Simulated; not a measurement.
## LaZn: the change of energy above zero pressure cell and dispersion energy with volume per atom

Plane-wave density functional theory, PAW datasets, Gaussian smearing 0.05 eV: one cell with all forces under 0.002 eV/angstrom; stress (xx yy zz yz xz xy) and pressure positive in compression; spin moments; energy counted from the lowest of this functional's runs near zero pressure. The results are calculated, by an electronic-structure code.

Cell of the first row (space group Pm-3m, No. 221):
```
CELL_PARAMETERS angstrom
3.69230 0.00000 0.00000
0.00000 3.69230 0.00000
0.00000 0.00000 3.69230
ATOMIC_POSITIONS crystal
La 0.00000 0.00000 0.00000
Zn 0.50000 0.50000 0.50000
```

Settings of every row: functional RPBE; exact exchange fraction 0; fraction rule fixed; exchange screening 0 Å⁻¹; dispersion D4; spin treatment none; moment partition spheres; spin axis none; wave cutoff 420 eV; k mesh 8x8x8; SCF start atoms; lower state search light; symmetry use detected.

Atom first moment, atom hubbard u: 0 on all atoms.

Limits: no spin-orbit coupling, which matters for these elements.

| row | volume per atom (Å³) | energy above zero pressure cell (meV per atom) | dispersion energy (meV per atom) | pressure (GPa) |
| --- | --- | --- | --- | --- |
| 1 | 25.17 | 6.57 | -506.7 | 2.08 |
| 2 | 25.694 | 1.6 | -497.1 | 0.99 |
| 3 | 26.218 | 0 | -487.9 | 0 |
| 4 | 26.262 | 0.01 | -487.2 | -0.08 |
| 5 | 26.367 | 0.12 | -485.4 | -0.26 |
| 6 | 26.743 | 1.46 | -479.1 | -0.9 |
| 7 | 27.267 | ? | ? | ? |

Question: what energy above zero pressure cell and dispersion energy should row 7 give?

Worked fit of energy above zero pressure cell. Take u = (V_r/V)^(2/3) − 1 with V_r = 26.24 Å³ an atom, which is twice the finite (Eulerian) strain; such expansions in the strain, on which the Birch-Murnaghan equation of state is built, carry the rest volume and the bulk modulus. The shown rows have u = 0.02814, 0.01412, 0.00056, -0.00056, -0.00321, -0.01258. Least squares give energy above zero pressure cell = 0.003 − 7.98 × u + 8576 × u² meV per atom; a straight line predicts inner rows, each left out in turn, worse (root mean square 1.3 against 0.0022 meV per atom). All shown rows lie on it to the printed digit. Its lowest point lies at u = 0.0005, or V = 26.22 Å³ an atom, and the curvature there gives the bulk modulus at fixed shape and fractions, B = (4/9)(1 + u)² E″(u)/V = 46.6 GPa. The withheld row has u = -0.02527, so the fit gives 0.003 − 7.98 × (-0.02527) + 8576 × (-0.02527)² = 5.68 meV per atom.

The calculation gave 5.71 meV per atom. The fit lies 0.03 meV per atom (0.46 % of the column's range) below it; its largest miss of a shown row is 0.00 meV per atom. This row lies beyond the range of the fit.

Worked fit of dispersion energy. Take u = (V_r/V)^(2/3) − 1 with V_r = 26.24 Å³ an atom, which is twice the finite (Eulerian) strain; such expansions in the strain, on which the Birch-Murnaghan equation of state is built, carry the rest volume and the bulk modulus. The shown rows have u = 0.02814, 0.01412, 0.00056, -0.00056, -0.00321, -0.01258. Least squares give dispersion energy = −487.55 − 673.9 × u − 232 × u² meV per atom; a straight line predicts inner rows, each left out in turn, worse (root mean square 0.047 against 0.029 meV per atom). All shown rows lie on it to the printed digit. The withheld row has u = -0.02527, so the fit gives −487.55 − 673.9 × (-0.02527) − 232 × (-0.02527)² = -470.7 meV per atom.

The calculation gave -470.6 meV per atom. The fit lies 0.1 meV per atom (0.28 % of the column's range) below it, one unit of the last digit. This row lies beyond the range of the fit.

The other values of row 7: pressure -1.72 GPa.

Time and hardware: 7 timed runs behind this (inputs of 2 atoms) took 0.6 to 0.62 s of wall time each (median 0.61 s), on 4 threads of Arm Neoverse V2. Launch command: `dft run input.yaml --threads 4 --pin off --max-ram 6144MiB --backend cpu --events-out ev --progress --plain --runs-dir out`. The hosts were shared, so the times are rough. The program was a development build.
